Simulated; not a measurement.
**AsO2 (P1)**

Theory: DFT PBE, scalar-relativistic, plane waves, PAW.

Settings: cutoff 420 eV, Γ-centred mesh 6×6×4 on the computed 12-atom cell, Gaussian smearing of 0.02 eV; no spin polarisation.

The structure is relaxed at this level of theory with its symmetry kept, and needn't be the ground state of this composition.

Space group P1 (No. 1), triclinic, a = 4.846 Å, b = 4.877 Å, c = 8.462 Å, α = 91.8°, β = 103.7°, γ = 97.4°. As on its first site has 2 O at 1.84–1.86 Å and 2 O at 2.07–2.09 Å; As on its second site is surrounded by 3 O at 1.84–1.95 Å; As on its third site has 4 O at 1.68–1.76 Å; around As on its fourth site lie 4 O at 1.66–1.78 Å; around O on its first site lie 1 As at 1.68 Å and 1 As at 2.09 Å; around O on its second site lie 2 As at 1.76–1.86 Å; 6 more sites not described.

```json
{"Volume per atom": "16.02 Å³", "Formation energy from the elements' standard states (uncorrected)": "-1.100 eV/atom", "Kohn–Sham band gap": "3.29 eV", "Orbital (Löwdin) character of the top 1 eV of the valence band": "O 2p 83 %, As 4s 8 %, As 4p 7 %", "Orbital (Löwdin) character of the lowest 1 eV of the conduction band": "O 2p 32 %, As 4p 31 %, As 4s 25 %, O 2s 11 %"}
```

The cell was found from a structure generator's guess, not taken from experiment. Kohn–Sham gaps at this level usually fall short of measured ones. Löwdin shares on free-atom orbitals overweight diffuse shells in the empty bands.

Wall times with 12 atoms in the input, where recorded: PBE cell relaxation, 11 min; PBE single point, 13 min. They ran on one thread of Arm Neoverse V1. Launch command: `dft run input.yaml --threads 1 --pin off --max-ram 2560MiB --backend cpu --events-out ev --progress --plain --runs-dir out`. The times give a sense of scale, and aren't a controlled comparison. The hosts were shared, so the times are rough. The program was a development build.
